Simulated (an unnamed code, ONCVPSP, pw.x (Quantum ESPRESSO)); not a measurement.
# Equation-of-state test of one ONCV potential (tungsten (W))

ONCVPSP 4.0.1.1 (patched build) input, shortened (lines: element, Z, core and valence counts, functional; n l f; lmax; l rc ep ncon nbas qcut; lloc lpopt rc5 dvloc0; l nproj debl; icmod fcfact rcfact), PBE, scalar-relativistic:

```
  W 74.00   10    4        4      upf
    1    0    2.00
    2    0    2.00
    2    1    6.00
    3    0    2.00
    3    1    6.00
    3    2   10.00
    4    0    2.00
    4    1    6.00
    4    2   10.00
    4    3   14.00
    5    0    2.00
    5    1    6.00
    5    2    4.00
    6    0    2.00
    2
    0    1.85    0.00    3    7    5.70
    1    2.10    0.00    3    6    7.80
    2    1.60    0.00    4    8    5.90
    4    5    1.40    6.00
    0    2    0.70
    1    3    0.70
    2    2    3.40
    0    0.00    0.00
```

In the p channel the program set the typed energies aside and used -1.588, 0.250, 0.950 Ha.

Atomic tests: cutoffs needed: 14 Ha and 17 Ha (the cutoffs (Ha) at which the residual kinetic energy of the hardest occupied pseudo-wave falls to 1 and 0.1 mHa per electron); ghost test: no bound ghost flagged; no localised positive-energy state flagged; largest excitation error: -4.9 meV (all-electron minus pseudo) for 5s2 5p6 5d4 6s0, out of 4 test configurations.

Crystal test: bcc W in pw.x 7.5, no spin, 14³ k-points, Fermi–Dirac smearing 0.01 Ry, cutoffs 40/160 Ry. The lattice is a test structure that the element need not adopt, and mesh and smearing are coarse.

pw.x input:

```
&control
  calculation='scf', prefix='x', pseudo_dir='./', outdir='./tmp', tstress=.true., disk_io='none'
/
&system
  ibrav=0, nat=1, ntyp=1, ecutwfc=40, ecutrho=160, nbnd=15,
  occupations='smearing', smearing='fd', degauss=0.01
/
&electrons
  conv_thr=1e-09, mixing_beta=0.4, electron_maxstep=70
/
ATOMIC_SPECIES
W 1.0 W.UPF
CELL_PARAMETERS angstrom
  -1.59168867 1.59168867 1.59168867
  1.59168867 -1.59168867 1.59168867
  1.59168867 1.59168867 -1.59168867
ATOMIC_POSITIONS crystal
W 0.0000 0.0000 0.0000
K_POINTS automatic
14 14 14 0 0 0
```

```bash
pw.x < W.scf.in > W.scf.out
```

Problem. How does the run end?

Solution. It converges; the pressure is -1.68 GPa against 0.30 GPa from all-electron LAPW.  The log shows:

```
     charge density cutoff     =     160.0000  Ry
     scf convergence threshold =      1.0E-09
     Exchange-correlation= PBE
     number of k points=   104  Fermi-Dirac smearing, width (Ry)=  0.0100
     iteration #  1     ecut=    40.00 Ry     beta= 0.40
     total energy              =    -137.97500389 Ry
     estimated scf accuracy    <       0.04001872 Ry
     iteration #  2     ecut=    40.00 Ry     beta= 0.40
     total energy              =    -137.97571501 Ry
     estimated scf accuracy    <       0.00635560 Ry
     iteration #  3     ecut=    40.00 Ry     beta= 0.40
     total energy              =    -137.97647654 Ry
     estimated scf accuracy    <       0.00042931 Ry
     iteration #  4     ecut=    40.00 Ry     beta= 0.40
     total energy              =    -137.97649294 Ry
     estimated scf accuracy    <       0.00000712 Ry
     iteration #  5     ecut=    40.00 Ry     beta= 0.40
     total energy              =    -137.97649457 Ry
     estimated scf accuracy    <       0.00000035 Ry
     iteration #  6     ecut=    40.00 Ry     beta= 0.40
     total energy              =    -137.97649461 Ry
     estimated scf accuracy    <          2.3E-09 Ry
     iteration #  7     ecut=    40.00 Ry     beta= 0.40
     total energy              =    -137.97649461 Ry
     estimated scf accuracy    <          3.6E-09 Ry
     iteration #  8     ecut=    40.00 Ry     beta= 0.40
     the Fermi energy is    21.8828 ev
!    total energy              =    -137.97649461 Ry
     estimated scf accuracy    <          2.4E-11 Ry
     smearing contrib. (-TS)   =      -0.00243208 Ry
     The total energy is F=E-TS. E is the sum of the following terms:
     one-electron contribution =     -21.37782651 Ry
     hartree contribution      =      17.30880425 Ry
     xc contribution           =     -15.33389911 Ry
     ewald contribution        =    -118.57114115 Ry
     convergence has been achieved in   8 iterations
          total   stress  (Ry/bohr**3)                   (kbar)     P=      -16.76
     Message from routine punch:
     Nothing written, as per user request (disk_io='none')
```

Run time: one of the runs behind this, made with ONCVPSP, took 7.3 s on one thread of Arm Neoverse N1. Command: `oncvpsp.x < W.dat > W.out`. The machine was shared with other jobs, which can slow a run.
